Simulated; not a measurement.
**Ta₂MnSb₂O (P4mm) at 2 levels of theory**

One geometry, relaxed with PBE; plane waves with PAW potentials, scalar-relativistic. Collinear spin in the rows PBE+U; the others have none, so their zero moments are imposed. +U rows take U_eff Mn 3.90 eV on the d shells. Gaps are the least over mesh and band path; pressure is positive in compression.

```cif
data_structure
_symmetry_space_group_name_H-M 'P4mm'
_symmetry_Int_Tables_number 99
_cell_length_a 4.2667
_cell_length_b 4.2667
_cell_length_c 6.0069
_cell_angle_alpha 90.000
_cell_angle_beta 90.000
_cell_angle_gamma 90.000
_cell_volume 109.36
loop_
_atom_site_label
_atom_site_type_symbol
_atom_site_symmetry_multiplicity
_atom_site_Wyckoff_symbol
_atom_site_fract_x
_atom_site_fract_y
_atom_site_fract_z
_atom_site_occupancy
Ta1 Ta 2 c 0.50000 0.00000 0.03707 1
Mn1 Mn 1 a 0.00000 0.00000 0.76468 1
Sb1 Sb 2 c 0.50000 0.00000 0.52095 1
O1 O 1 a 0.00000 0.00000 0.08780 1
```

```csv
level,cutoff (eV),k mesh,gap (eV),pressure (GPa),largest moment (μB)
PBE,420,8×8×6,0,0.0,0.00
```

**Question.** What comes out on the same cell with PBE+U?

**Answer.**
| level | cutoff (eV) | k mesh | gap (eV) | pressure (GPa) | largest moment (μB) |
| --- | --- | --- | --- | --- | --- |
| PBE+U | 420 | 8×8×6 | 0 | 7.4 | 2.57 |

The state reached may not be the lowest one. Spin-orbit coupling matters for the bands of heavy elements and is left out. Spin polarisation was left out for Ta2MnSb2O (a zero moment there is imposed), and a magnetic state may lie lower.

It was reached by relaxing an invented guess, and it needn't be the stable form of this composition.

Wall time of the runs with 6 atoms in the input, where recorded: PBE single point, 6.4 min; PBE cell relaxation (2 runs), 5.7 to 17 min each; PBE+U single point, 14 min. They ran on one thread of Arm Neoverse N1. Launch command: `dft run input.yaml --threads 1 --pin off --max-ram 2560MiB --backend cpu --events-out ev --progress --plain --runs-dir out`. This isn't a like-for-like benchmark. The hosts were shared with other jobs. The program was a development build.
